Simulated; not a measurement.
**Two states of ScMnS₂**

```xyz
4
Lattice="3.4976 -0.0420 -0.0323 -1.7852 3.1645 0.0646 -1.8191 1.1695 6.5388" Properties=species:S:1:pos:R:3 pbc="T T T"
Sc   -1.7252    1.2677    6.4398
Mn    0.0079    2.2665    3.3484
S    -1.8205    3.2968    4.4853
S     1.4563    0.8938    1.8995
```

Method: r2SCAN; PAW, plane waves to 500 eV, 6×6×3 (shifted by 0.5, 0.5, 0 steps) mesh, fermi-dirac occupations (width 0.1 eV), atoms fixed.

State A: no moments (no spin polarisation). State B: Mn2 down (collinear spin).

**Question.** Compare the two self-consistent states.

**Answer.** State B is lower by 447.2 meV an atom at zero smearing; in free energy at this smearing B lies -436.6 meV an atom from A.

| state | free energy (meV/atom) | largest moment in a small sphere (μB) | net moment (μB/cell) | gap on mesh (eV) | pressure (GPa) | largest force (eV/Å) |
| --- | --- | --- | --- | --- | --- | --- |
| A | 436.6 | 0.00 | 0.00 | metal | -10.5 | 1.51 |
| B | 0.0 | 3.84 | 4.04 | metal | 4.5 | 3.78 |

Origin: a cell with some sites substituted, so it need not be a known compound. Caveats: semilocal functionals often miss the gap of such magnets; the k mesh is coarse if the cell is a metal; atoms or cell far from equilibrium.

Cost: of two timed runs behind this (inputs of 4 atoms), the shorter took 42 s of wall time and the longer 65 s, on one thread (processor not recorded). The program was a development build.
